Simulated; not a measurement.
A simulated pattern of a form of MoS2. Kinematic powder pattern with Cu Kα radiation (1.5418 Å), neutral-atom form factors and the Lorentz–polarisation factor, no thermal motion; peaks from 8° to 90° over 1 % of the strongest.

| 2θ (°) | d (Å) | I (%) |
| --- | --- | --- |
| 12.04 | 7.350 | 100 |
| 24.22 | 3.675 | 1.9 |
| 32.46 | 2.759 | 14 |
| 33.04 | 2.711 | 6.3 |
| 34.74 | 2.583 | 11 |
| 36.68 | 2.450 | 1.5 |
| 37.41 | 2.404 | 33 |
| 45.07 | 2.012 | 31 |
| 49.61 | 1.838 | 3.7 |
| 54.95 | 1.671 | 6.7 |
| 57.90 | 1.593 | 9.7 |
| 59.38 | 1.556 | 8.8 |
| 60.54 | 1.529 | 3.0 |
| 63.26 | 1.470 | 2.3 |
| 63.68 | 1.461 | 1.0 |
| 67.97 | 1.379 | 1.5 |
| 69.32 | 1.356 | 1.4 |
| 70.53 | 1.335 | 1.4 |
| 70.99 | 1.328 | 4.7 |
| 72.92 | 1.297 | 2.3 |
| 76.25 | 1.249 | 6.4 |
| 79.67 | 1.204 | 5.5 |
| 79.73 | 1.203 | 1.0 |
| 83.94 | 1.153 | 2.0 |
| 88.67 | 1.103 | 1.1 |

The cell is a computed one, relaxed with DFT PBE, scalar-relativistic, plane waves, PAW, from a structure search; it needn't be the ground state.

Question: Give the space group, the cell and the sites.

Answer: Space group P6_3/mmc (No. 194), hexagonal, a = 3.185 Å, c = 14.701 Å. Around Mo lie 6 S at 2.41 Å; S is surrounded by 3 Mo at 2.41 Å.

```cif
data_structure
_symmetry_space_group_name_H-M 'P6_3/mmc'
_symmetry_Int_Tables_number 194
_cell_length_a 3.1852
_cell_length_b 3.1852
_cell_length_c 14.7008
_cell_angle_alpha 90.000
_cell_angle_beta 90.000
_cell_angle_gamma 120.000
_cell_volume 129.17
loop_
_atom_site_label
_atom_site_type_symbol
_atom_site_symmetry_multiplicity
_atom_site_Wyckoff_symbol
_atom_site_fract_x
_atom_site_fract_y
_atom_site_fract_z
_atom_site_occupancy
Mo1 Mo 2 c 0.66667 0.33333 0.75000 1
S1 S 4 f 0.33333 0.66667 0.64372 1
```

This is the computed cell; others can give like lines.

Weakly bound directions are ill-defined at this level, which has no dispersion term.

Cost: one of the runs behind this, the PBE cell relaxation (6 atoms in its input), took 29 s of wall time on one thread of AMD EPYC 9R45 (Zen 5), with a peak memory of 0.47 GiB. Command: `dft run input.yaml --threads 1 --pin off --max-ram 2560MiB --backend cpu --events-out ev --progress --plain --runs-dir out`. The host was shared, and the program was a development build.
